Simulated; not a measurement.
Settings compared: Na₂S

The command:

```bash
dft run input.yaml --threads 1 --pin off --max-ram 2560MiB --backend cpu --events-out ev --progress --plain --runs-dir out
```

input.yaml:

```yaml
crystal:
  lattice:
    - [0.0, 3.297909, 3.297909]
    - [3.297909, 0.0, 3.297909]
    - [3.297909, 3.297909, 0.0]
  atoms:
    - { symbol: Na, position: [0.25, 0.25, 0.25] }
    - { symbol: Na, position: [0.75, 0.75, 0.75] }
    - { symbol: S, position: [0.0, 0.0, 0.0] }
  symmetry: { tolerance: 0.0003 }
kpoints:
  mp_grid: { grid: [5, 5, 5], shift: [0, 0, 0] }
magnetization:
  spin_polarized: false
scf:
  occupations: { method: fermi_dirac }
hamiltonian:
  pseudopotentials: { kind: paw }
  xc: r2scan
basis:
  ecutwfc: 500
output:
  forces: true
  stress: true
  eigenvalues: true
```

Origin of the cell: a known structure type with other elements, at an estimated volume, so it need not be a known compound.

The smearing width isn't typed, so it takes its default of 0.1 eV.

Output of this run (shortened):

```
SCF iter   1: F=—  HF=-3886.842886 eV  Δρ=7.32e-3  dr2=1.76e-2  dr2_τ=3.19e-3
SCF iter   2: F=—  HF=-3886.855026 eV  Δρ=1.78e-3  dr2=1.40e-3  dr2_τ=3.88e-4
SCF iter   3: F=—  HF=-3886.855449 eV  Δρ=6.28e-4  dr2=1.55e-4  dr2_τ=1.80e-5
SCF iter   4: F=—  HF=-3886.855515 eV  Δρ=1.52e-4  dr2=1.72e-5  dr2_τ=2.38e-6
SCF iter   5: F=—  HF=-3886.855519 eV  Δρ=2.02e-5  dr2=1.28e-7  dr2_τ=4.20e-8
SCF iter   6: F=-3886.855519 eV  HF=-3886.855519 eV  Δρ=3.70e-6  dr2=1.58e-8  dr2_τ=1.17e-9
SCF 1 converged in 6 iterations: F = -3886.855519 eV  dr2 = 1.58e-8
SCF converged after 6 iterations
Free energy (F): -3886.855519 eV
Harris-Foulkes:  -3886.855519 eV  (|F-HF|=1.12e-8)
Internal energy: -3886.855519 eV  (E = F + TS)
E sigma→0 (E₀):  -3886.855519 eV
Entropy (-TS):   -0.000000 eV (-0.000 meV/atom)
Fermi energy:    3.235640 eV
--- Per-component energies (eV) ---
  E_band       = -472.782878
  E_kinetic    = 348.943684
  E_local      = -2844.498072  (includes V_loc(G=0)·N_el)
  E_nonlocal   = 259.952635
  E_hartree    = 1032.657337
  E_xc         = -166.149908
  E_vxc        = -206.234789  (∫ρ·V_xc dr)
  E_paw        = -1144.881860  (= ΣΔE_a)
  E_vpaw       = -110.665175  (= ΣTr[D̂ρ^β])
  E_aug_tail   = -0.000001  (compensation charges beyond the density's cutoff)
  E_vtau       = 14.405295  (kinetic-family band-sum trace: ∫τ·v_τ [+ j·A + Jᵃ·Aᵃ] dr)
  E_ewald      = -1372.717033
  E_core_change = -0.162301  (= ΣΔE_core)
  E_smearing   = -0.000000  (= −TS)
  Σ components = -3886.855519   (vs F -3886.855519, Δ=0.00e0)
--- Forces (eV/Å), atoms counted from 1 ---
  atom   1  Na     0.000000    -0.000000     0.000000
  atom   2  Na     0.000000    -0.000000    -0.000000
  atom   3  S     -0.000000     0.000000     0.000000
  max |Σ_I F_I| component: 2.54e-17 eV/Å
--- Stress (GPa, compression-positive) ---
       -1.092360       0.000000      -0.000000
        0.000000      -1.092360       0.000000
        0.000000      -0.000000      -1.092360
  P = ⅓ Tr σ = -1.0924 GPa (-10.924 kbar)
```

The same input was run again with these changes:

1. `scf.convergence.dr2_threshold` default → 1.0e-08
2. `scf.convergence.dr2_threshold` default → 1.0e-08
3. `scf.n_extra_bands` default → 8; `hamiltonian.xc` r2scan → lda
4. `kpoints.mp_grid.shift` [0, 0, 0] → [0.5, 0.5, 0.5]

```tsv
run	end	SCF iterations	P (GPa)	max force component (eV/Å)	moment (μB)	ΔE(σ→0) (meV/atom)
base	converged	6	-1.09	0.000	–	0
1	converged	7	-1.09	0.000	–	0.00
2	converged	7	-1.09	0.000	–	0.00
3	converged	6	-2.66	0.000	–	–
4	converged	6	-1.09	0.000	–	-0.12
```

Energies are compared only where functional, datasets, charge and starting cell are the same.

Run 4: the k mesh keeps only part of the crystal's symmetry.

Time of the base run: 2.1 s on 1 thread of Intel(R) Xeon(R) Platinum 8488C (Sapphire Rapids), with other jobs on the host, peak memory 0.53 GiB, from the program's own first density.
